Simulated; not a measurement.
**NbWCN: rattling a relaxed structure**

The structure comes from a generated guess, relaxed at this level; another structure or a mixture of phases may lie lower.

Computed with DFT PBE, scalar-relativistic, plane waves, PAW. Cutoff 420 eV; k points 18×18×8 on the computed 4-atom cell (Γ-centred); Gaussian smearing, width 0.10 eV; no spin polarisation.

The cell below (4 atoms, space group P3m1 (No. 156)) is relaxed within its symmetry.

```
Nb W C N
1.0
     2.92818    0.00000    0.00000
    -1.46409    2.53588    0.00000
     0.00000    0.00000    5.82832
Nb W C N
1 1 1 1
Direct
  0.66667 0.33333 0.62120
  0.66667 0.33333 0.12624
  0.33333 0.66667 0.36300
  0.00000 0.00000 0.87886
```

For the test a repeat of it with 8 atoms (edges 2.93, 5.07, 5.83 Å) was strained at random (σ = 1.5 % a component), the atoms were moved at random (σ = 0.15 Å), and all was relaxed again on a coarse 8×4×4 mesh (in the run’s order of axes) with 0.20 eV smearing, with no symmetry imposed.

These runs have no spin–orbit coupling, which can matter for W. The cell is a metal run without spin; a magnetic state may lie lower.

Question: What happens?

Answer: It returns, within 1 meV/atom of the unmoved cell on that mesh and with the same symmetry when read at 0.1 Å. So it is stable against the distortions that fit this cell and that this random move excites. Modes that don't fit the cell aren't tested.

Wall time of the runs, where recorded: PBE single point (8 atoms), 15 s; PBE cell relaxation (2 runs, 4 to 8 atoms), 1.7 to 3.2 min each. They ran on one thread of AMD EPYC 7R43 (Zen 3). Launch command: `dft run input.yaml --threads 1 --pin off --max-ram 2560MiB --backend cpu --events-out ev --progress --plain --runs-dir out`. This isn't a like-for-like benchmark. The hosts were shared, so the times are rough. The program was a development build.
